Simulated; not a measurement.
**MgCu$_{2}$SnSe$_{4}$, a known structure type with other elements, at an estimated volume**

```yaml
crystal:
  lattice:
    - [0.00000, 5.72489, 0.00000]
    - [5.72489, 0.00000, 0.00000]
    - [2.86244, 2.86244, -5.62266]
  atoms:
    - { symbol: Mg, position: [0.00000, 0.00000, 0.00000] }
    - { symbol: Sn, position: [0.50000, 0.50000, 0.00000] }
    - { symbol: Cu, position: [0.25000, 0.75000, 0.50000] }
    - { symbol: Cu, position: [0.75000, 0.25000, 0.50000] }
    - { symbol: Se, position: [0.37700, 0.37700, 0.73600] }
    - { symbol: Se, position: [0.62300, 0.11300, 0.26400] }
    - { symbol: Se, position: [0.88700, 0.88700, 0.73600] }
    - { symbol: Se, position: [0.11300, 0.62300, 0.26400] }
```

Single point with r2SCAN, collinear spin. Cutoff 500 eV, PAW datasets, 5×5×5 Γ-centred k mesh, cold filling (width 0.0628 eV).

The state carries no moments; the state need not be the lowest.

Contacts: Cu–Se at 2.42 Å: least valence density 0.43 e/Å³ and ELF 0.24 there. Mg–Se at 2.48 Å: least valence density 0.25 e/Å³ and ELF 0.11 there, a closed-shell (ionic or weak) contact. Sn–Se at 2.54 Å: least valence density 0.51 e/Å³ and ELF 0.54 there. Both are smooth PAW fields, read partly inside the augmentation spheres.
Forces: The largest is on Se6 (and as large on other atoms): 0.73 eV/Å, components (0.24, -0.24, -0.64). It makes 61° with the line to a nearest neighbour, Cu3 at 2.42 Å.
Charges: Bader charges in e: Mg +1.64, Cu +0.42, Sn +1.27, Se -0.93. In the mean Mg gives up most and Se takes most.
Electronic structure: The gap is 0.35 eV, direct at the points sampled.
Band edges: Within 0.7 eV of the edges, the states project mainly on Cu d (55 %) and Se p (40 %) below the gap and on Se p (41 %) and Sn s (26 %) above it.
Formation energy: -0.59 eV an atom against the elements' usual phases (free molecules for gases, crystals otherwise, with no correction for O₂ or N₂), so it is bound against them; other compounds may still compete. Relaxing would lower it.
Stress: The pressure is 2.8 GPa (compression positive), so with the atoms held at these fractions the cell would first expand.

Origin: a known structure type with other elements, at an estimated volume, so it need not be a known compound. Caveats: no spin-orbit coupling, which can shift this gap by tenths of an eV.

The run behind this (8 atoms in its input) needed 5.3 min (wall time) on one thread (processor not recorded). The program was a development build.
